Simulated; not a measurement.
Here is an unrelaxed guess for Mg3NiSe4.

```cif
data_structure
_symmetry_space_group_name_H-M 'Cmmm'
_symmetry_Int_Tables_number 65
_cell_length_a 7.8962
_cell_length_b 11.1670
_cell_length_c 3.9481
_cell_angle_alpha 90.000
_cell_angle_beta 90.000
_cell_angle_gamma 90.000
_cell_volume 348.13
loop_
_atom_site_label
_atom_site_type_symbol
_atom_site_symmetry_multiplicity
_atom_site_Wyckoff_symbol
_atom_site_fract_x
_atom_site_fract_y
_atom_site_fract_z
_atom_site_occupancy
Mg1 Mg 4 e 0.25000 0.25000 0.00000 1
Mg2 Mg 2 c 0.50000 0.00000 0.50000 1
Ni1 Ni 2 d 0.00000 0.00000 0.50000 1
Se1 Se 4 g 0.75000 0.00000 0.00000 1
Se2 Se 4 j 0.50000 0.75000 0.50000 1
```

Computed with DFT PBE, scalar-relativistic, plane waves, PAW. Settings: cutoff 420 eV, Γ-centred mesh 4×4×4 on the computed 8-atom cell, Gaussian smearing of 0.10 eV; collinear spin from starting moments 0.0 0.0 0.0 2.0 0.0 0.0 0.0 0.0 μB.

The zero of energy is the elements' standard structures at the same level; no fitted shifts are applied.

Problem. What does a single point on this coarse mesh give?

Solution. The pressure is -4.8 GPa (the mean over three directions, positive in compression), the largest force is 0.67 eV/Å, and the energy is −0.82 eV/atom against the elements. The shortest distance is 2.79 Å.

Problem. Is it a good guess?

Solution. A fair one: relaxing gains under 0.1 eV/atom (the start's value is from the coarse mesh, so the gain is rough) in 10 ionic steps and ends at −0.88 eV/atom on the finer mesh. The symmetry stays Cmmm (No. 65). The volume per atom shrinks by 9.0 %, from 21.8 to 19.8 Å³. The shortest distance goes from 2.79 Å (Mg–Se and Ni–Se) to 2.61 Å (Ni–Se). Conventional cell: a = 7.653 Å, b = 10.825 Å, c = 3.825 Å. Mg on a site of symmetry 2/m has 6 Se at 2.71 Å; Ni has 6 Se at 2.61–2.65 Å; around Se on a site of symmetry 2mm lie 2 Ni at 2.61 Å and 4 Mg at 2.71–2.80 Å; 2 more sites not described.

The last run used collinear spin, a 6×6×10 mesh (in the run's order of axes) for its 8-atom cell and Gaussian smearing of 0.10 eV. No Hubbard U is applied to the 3d shell of Ni. The reference form of Se is held partly by dispersion forces, which this level lacks. The magnetic state reached may not be the lowest. The relaxation can't lower the symmetry of the start, and the grade says only how near the guess is to its own end. Symmetry constrained the relaxation, so the result can be a saddle point. Another cell of Mg3NiSe4 relaxed alike, in P-3m1, lies 30 meV/atom lower, so this cell isn't the stable form at this level.

Wall-clock times with 8 atoms in the input, where recorded: PBE single point, 71 s; PBE cell relaxation (3 runs), 6 to 9.9 min each. They ran on one thread of Intel Xeon at 2.7 GHz. Launch command: `dft run input.yaml --threads 1 --pin off --max-ram 2560MiB --backend cpu --events-out ev --progress --plain --runs-dir out`. This isn't a like-for-like benchmark. The hosts were shared with other jobs. The program was a development build.
